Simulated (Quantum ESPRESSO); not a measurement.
The system is TiO.

```
CELL_PARAMETERS angstrom
0.00000 2.46929 2.46929
2.46929 0.00000 2.46929
2.46929 2.46929 0.00000
ATOMIC_POSITIONS crystal
Ti 0.00000 0.00000 0.00000
O 0.25000 0.25000 0.25000
```

The cell comes from a database or a generator and needn't be the stable form of this composition.

```yaml
Program: Quantum ESPRESSO 7.5
Task: phonons
Functional: PW91
Potentials_or_basis: PseudoDojo 0.4.1 SR PBE standard
Cutoff: 1143 eV
Density_cutoff: 4572 eV
k_mesh: 9 × 9 × 9
Occupations: methfessel-paxton, width 0.136 eV
Spin: no spin polarisation
Mixing_beta: 0.5
Most_SCF_iterations: 120
SCF_threshold: 4e-10 Ry
```

The cell and the atoms were relaxed first, to 12.38 Å³/atom (a = 3.272 Å, b = 3.272 Å, c = 3.272 Å, α = 60.00°, β = 60.00°, γ = 60.00°), and the response was taken there.

At Γ the optical frequencies are 152 152 152 cm⁻¹, at a pressure of 0.0 GPa.

Q: How do the modes respond when the cell is scaled evenly, at fixed shape?

A: The highest mode has a Grüneisen parameter of 12.11 and moves by +10.6 cm⁻¹ per GPa. None of the listed modes softens on compression. The pressures give a bulk modulus of about 172 GPa.

Frequencies at 99 % and 101 % of the volume (pressures 1.7 and -1.7 GPa), ions relaxed:
| mode | 99 % (cm⁻¹) | 101 % (cm⁻¹) | Grüneisen parameter |
| --- | --- | --- | --- |
| 4 | 170.3 | 133.7 | 12.11 |
| 5 | 170.3 | 133.7 | 12.11 |
| 6 | 170.3 | 133.7 | 12.11 |

Modes are matched by their order; those that don't vary smoothly over the three volumes are left out.

Caveat: the mesh is thin for the phonons of a metal; the potentials were made for another functional, which shifts forces and pressure; the volume moved by over 15 % at a fixed basis, so the end points are rough; before the sum rule the acoustic modes lie tens of cm⁻¹ from zero, a sign that the density grid also shifts the optical modes.

The PW91 phonon run behind this took 25 min of wall time on one thread of Intel Xeon Platinum 8259CL (Skylake/Cascade Lake). The host was shared with other jobs.
